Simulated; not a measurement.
**ZrB2: reading a single point**

```
CELL_PARAMETERS angstrom
1.62091 2.73604 -3.64022
-1.67577 2.74369 -0.01867
1.66173 2.71155 3.63950
ATOMIC_POSITIONS crystal
Zr 0.01772 0.95644 0.02709
Zr 0.51638 0.96066 0.51670
B 0.42407 0.36099 0.89869
B 0.90216 0.35639 0.40986
B 0.10277 0.62164 0.58979
B 0.61838 0.63181 0.08685
```

Level: PBE, no spin polarisation; 420 eV; 4×6×4 (shifted by 0.5, 0.5, 0.5 steps) mesh; fermi-dirac occupations (width 0.0176 eV); the program, fixed geometry.

Q: Is the cell too large or too small?

A: The pressure is -9.8 GPa (compression positive), so with the atoms held at these fractions the cell would first shrink; the forces are large, so a full relaxation may end otherwise. The principal stresses -16.6, -11.8, -1.1 GPa differ, so its shape would change too.

Q: What is the formation energy?

A: -0.88 eV an atom against the elements' usual phases (free molecules for gases, crystals otherwise, with no correction for O₂ or N₂), so it is bound against them; other compounds may still compete. Relaxing would lower it.

Q: Give the Bader charges.

A: Bader charges in e: Zr +1.54, B -0.80 to -0.75. In the mean Zr gives up most and B takes most.

Q: Metal or insulator?

A: It is a metal, with about 0.25 states/eV a cell as the mean within 0.25 eV of the Fermi level, mostly Zr d (76 %) and B p (21 %).

Q: Where is the largest force?

A: The largest is on B4: 2.18 eV/Å, components (2.14, 0.14, -0.43). It makes 148° with the line to a nearest neighbour, B6 at 1.72 Å, pointing away from it.

Origin: a known structure type with other elements, at an estimated volume, so it need not be a known compound. Caveats: the k mesh is coarse if the cell is a metal; atoms or cell far from equilibrium.

The run behind this (6 atoms in its input) took 79 s (wall time) on one thread (processor not recorded). The program was a development build.
